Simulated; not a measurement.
An input:

```yaml
crystal:
  lattice:
    - [-3.0098431217, 2.6005259942, 1.3226004764]
    - [2.6005259942, -3.0098431217, 1.3226004764]
    - [2.262770557, 2.262770557, -2.0722655451]
  atoms:
    - { symbol: Ru, position: [0.9805386393, 0.0194613607, 0.0] }
    - { symbol: Ru, position: [0.7694613607, 0.2305386393, 0.5] }
hamiltonian:
  xc: rpbe
  pseudopotentials:
    kind: paw
    paw:
      Ru: "pseudopotentials/Ru.paw"
basis:
  ecutwfc: 420
  fft_grid_basis: typed
kpoints:
  mp_grid: { grid: [19, 19, 13], shift: [0, 0, 0] }
magnetization:
  spin_polarized: false
scf:
  occupations: { method: fermi_dirac, width: 0.1 }
  lower_state_search: "off"
output:
  stress: true
  write_density: true
  write_potential: true
  elf: true
  volumetric_format: npy
```

Terminal output

```
Engine: dft, aarch64-unknown-linux-gnu
Pseudopotentials: kind: paw
Pseudopotential: Ru, paw, valence charge 16, recommended cutoff 420 eV (normal) 
Functional definition: RPBE
  parameter kappa = 0.804
  parameter beta = 0.06672455060314922
  exchange = rpbe_x(kappa = kappa, mu = beta*pi^2/3)
  correlation = pbe_c(beta = beta)
Crystal: 2 atoms, lattice volume = 28.822 Å³
Basis set: ecut = 420 eV, 561 PW (Γ)
Bands: 20, of which v1, the nominal top of the filled ones, is band 16 counted from 1 (15 counted from 0)
Symmetry: 4 space group operations
Space group: C2/c (ITA 15), of the structure as read, at distance tolerance 3.1e-5 Å
k-points: 1240 of 4693
Non-local potential: Ru, projectors of the file, l = 0: 3, l = 1: 2, l = 2: 2, l = 3: 1
PAW form: soft (Blöchl's): semilocal exchange-correlation on the pseudo side does not see the compensation charge
PAW frozen core: Ru, regenerated for the run's functional, and the local potential with it (the file was generated under x = pbe(κ = 0.804, μ = 0.2195149727645171), c = pbe(β = 0.06672455060314922))
PAW one-centre angular grid: Ru, 590 points (default); XC on 64 Gauss nodes
Initial density: superposition of atomic densities (neutral atoms: chi_scale 0, normalization atom), corrected by the library's trained network
Initial wavefunctions: pseudopotential atomic-orbital guess
Functional: x = rpbe, c = pbe(β = 0.06672455060314922)
SCF iter   1: F=—  HF=-11771.324461 eV  |F-HF|=—  |Δ(HF+E_count)|=         —  Δρ=9.69e-3  dr2=1.11e-2  ethr=1.77e-3  ⟨swp⟩=4.9  Hψ=97846  notcnv=0
SCF iter   2: F=—  HF=-11771.325446 eV  |F-HF|=—  |Δ(HF+E_count)|=   9.84e-4  Δρ=5.47e-3  dr2=4.01e-3  ethr=3.48e-5  ⟨swp⟩=2.4  Hψ=50029  notcnv=0
SCF iter   3: F=—  HF=-11771.325914 eV  |F-HF|=—  |Δ(HF+E_count)|=   4.68e-4  Δρ=7.52e-4  dr2=2.76e-4  ethr=1.25e-5  ⟨swp⟩=2.0  Hψ=34845  notcnv=0
SCF iter   4: F=—  HF=-11771.325859 eV  |F-HF|=—  |Δ(HF+E_count)|=   5.43e-5  Δρ=3.31e-4  dr2=5.97e-5  ethr=8.63e-7  ⟨swp⟩=2.2  Hψ=38843  notcnv=0
SCF iter   5: F=—  HF=-11771.325848 eV  |F-HF|=—  |Δ(HF+E_count)|=   1.16e-5  Δρ=1.30e-4  dr2=7.29e-6  ethr=1.87e-7  ⟨swp⟩=2.0  Hψ=33392  notcnv=0
SCF iter   6: F=—  HF=-11771.325847 eV  |F-HF|=—  |Δ(HF+E_count)|=   1.22e-6  Δρ=3.40e-5  dr2=5.49e-7  ethr=2.28e-8  ⟨swp⟩=2.0  Hψ=34284  notcnv=0
SCF iter   7: F=-11771.325846 eV  HF=-11771.325846 eV  |F-HF|=1.27e-8  |Δ(HF+E_count)|=   1.02e-7  Δρ=6.59e-6  dr2=1.82e-8  ethr=3.13e-10  ⟨swp⟩=9.3  Hψ=176128  notcnv=0
SCF 1 converged in 7 iterations: F = -11771.325846 eV  dr2 = 1.82e-8
SCF converged after 7 iterations
Free energy (F): -11771.325846 eV
Harris-Foulkes:  -11771.325846 eV  (|F-HF|=1.27e-8)
Internal energy: -11771.275125 eV  (E = F + TS)
E sigma→0 (E₀):  -11771.300486 eV
Entropy (-TS):   -0.050722 eV (-25.361 meV/atom)
Fermi energy:    21.964191 eV
--- Per-component energies (eV) ---
  E_band       = -153.803079
  E_kinetic    = 1030.313483
  E_local      = -2791.234766  (includes V_loc(G=0)·N_el)
  E_nonlocal   = 685.349679
  E_hartree    = 921.499269
  E_xc         = -381.522424
  E_vxc        = -478.452127  (∫ρ·V_xc dr)
  E_paw        = -6936.272433  (= ΣΔE_a)
  E_vpaw       = -442.774995  (= ΣTr[D̂ρ^β])
  E_aug_tail   = -0.000334  (compensation charges beyond the density's cutoff)
  E_ewald      = -4299.207204
  E_core_change = -0.200394  (= ΣΔE_core)
  E_smearing   = -0.050722  (= −TS)
  E_closure    = 0.000000  (closes the sum)
  Σ components = -11771.325846   (vs F -11771.325846, Δ=0.00e0)
--- Stress (GPa, compression-positive) ---
       12.341428      -0.020455       0.351646
       -0.020455      12.341428       0.351646
        0.351646       0.351646      10.293331
  P = ⅓ Tr σ = 11.6587 GPa (116.587 kbar)
--- Band table (eV; the first three rows and the last of 1240) ---
  k-point 0: bands = ["-51.1343", "-50.8385", "-21.5929", "-20.9575", "-20.8345", "-20.5010", "-20.4764", "-20.4646", "14.4448", "15.7030", "16.6694", "18.7367", "19.0809", "20.3948", "20.8825", "21.8604", "22.0929", "23.2673", "24.1994", "25.7405"]
  k-point 1: bands = ["-51.1267", "-50.8393", "-21.5766", "-20.9890", "-20.8269", "-20.5146", "-20.5029", "-20.4728", "14.6145", "15.8832", "16.6744", "18.7643", "19.0705", "20.3346", "20.9024", "21.3538", "22.5369", "23.2434", "23.5274", "26.6076"]
  k-point 2: bands = ["-51.1049", "-50.8425", "-21.5302", "-21.0727", "-20.8048", "-20.6192", "-20.5090", "-20.5000", "15.0956", "16.3769", "16.6957", "18.7732", "19.0704", "20.1569", "20.7361", "20.9809", "22.7146", "22.9818", "23.2046", "28.0535"]
  k-point 1239: bands = ["-50.9378", "-50.9178", "-21.6469", "-21.6368", "-20.6454", "-20.6059", "-20.5941", "-20.5921", "16.2172", "16.3119", "18.4408", "18.9311", "19.8332", "19.8709", "22.1373", "22.3073", "22.6541", "22.8247", "23.6214", "24.1734"]
```

The RPBE equation of state behind this (2 atoms in its input) took 27 s of wall time on 2 threads (processor not recorded). The program was a development build.
